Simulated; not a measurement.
# Structure relaxation of Fe₃N

Level of theory: DFT PBE, scalar-relativistic, plane waves, PAW. Cutoff 420 eV, Γ-centred k mesh, Gaussian smearing, collinear spin, first started from parallel moments.

Fe₃N was placed on the anti-BiF3 (D0_3) structure type (Fm-3m, No. 225), with N in place of Bi, Fe in place of F, at a guessed volume.

```
CELL_PARAMETERS angstrom
0.00000 2.75398 2.75398
2.75398 0.00000 2.75398
2.75398 2.75398 0.00000
ATOMIC_POSITIONS crystal
Fe 0.50000 0.50000 0.50000
Fe 0.25000 0.25000 0.25000
Fe 0.75000 0.75000 0.75000
N 0.00000 0.00000 0.00000
```

Cell and atoms relax at zero pressure; the relaxation can't lower the symmetry of the start.

The zero of energy is the elements' standard structures at the same level (N₂ as a molecule); no fitted shifts are applied.

Task: Describe the relaxed structure.

Result: It keeps Fm-3m (No. 225). The result has the BiF3 (D0_3) structure. Conventional cell: a = 5.438 Å. Fe on Wyckoff site b (1 atom of the primitive cell) has 8 Fe at 2.35 Å and 6 N at 2.72 Å; around Fe on Wyckoff site c (2 atoms of the primitive cell) lie 4 Fe at 2.35 Å, 4 N at 2.35 Å and 6 Fe at 2.72 Å; around N lie 8 Fe at 2.35 Å and 6 Fe at 2.72 Å.

```cif
data_structure
_symmetry_space_group_name_H-M 'Fm-3m'
_symmetry_Int_Tables_number 225
_cell_length_a 5.4380
_cell_length_b 5.4380
_cell_length_c 5.4380
_cell_angle_alpha 90.000
_cell_angle_beta 90.000
_cell_angle_gamma 90.000
_cell_volume 160.81
loop_
_atom_site_label
_atom_site_type_symbol
_atom_site_symmetry_multiplicity
_atom_site_Wyckoff_symbol
_atom_site_fract_x
_atom_site_fract_y
_atom_site_fract_z
_atom_site_occupancy
Fe1 Fe 4 b 0.50000 0.00000 0.00000 1
Fe2 Fe 8 c 0.25000 0.75000 0.75000 1
N1 N 4 a 0.00000 0.00000 0.00000 1
```

Task: What are its volume, energy, gap and moment?

Result: The volume per atom is 10.05 Å³ and the density is 7.50 g/cm³. The energy over the elements is 0.99 eV/atom. The gap on the 14×14×14 mesh is 0 eV (a metal). The net moment per atom is 1.49 μB and the largest site moment is 2.02 μB.

The final run used a 14×14×14 mesh on its 4-atom cell and 0.10 eV smearing. The k mesh leaves about 4 meV/atom of noise in metals. A structure relaxed within its symmetry needn't be a true minimum.

Cost: 2 runs of about 1.4 core-minutes in all, on Intel Xeon 6975P-C (Granite Rapids) (shared hosts).